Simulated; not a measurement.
**HfN2, all-electron reference calculation**

This is artificial HfN2 in a rock-salt lattice with a pair of atoms on one site, strained and with atoms displaced.

Theory: DFT, PBE, all-electron full-potential LAPW, scalar-relativistic valence, Dirac core shells, point nucleus. Coarse mesh: 3×3×3 Γ-centred, σ = 0.15 eV (Fermi–Dirac). In metals such a mesh can move stress, forces and moments by their own size. Spin-restricted. Holes or spare electrons on the non-metal atoms can carry spin, which this run forbids. Labels count atoms in the order given.

```
Hf N
1.0
    -2.68095   -0.03633    2.73299
     0.00892    2.76245    2.70558
    -2.59682    2.70573    0.04779
Hf N
1 2
Direct
  0.04362 0.84379 0.27851
  0.47435 0.30949 0.72099
  0.57942 0.49255 0.86049
```

Forces in eV/Å:
```
Hf1   0.143 -0.165 -0.372
N2    0.389 -1.397 -1.246
N3   -0.532  1.562  1.618
```

Stress xx yy zz yz xz xy in GPa, positive in compression: -19.69 -3.98 -11.53 18.67 -12.94 -17.10.

- Pressure: -11.74 GPa
- Largest force: 2.311 eV/Å
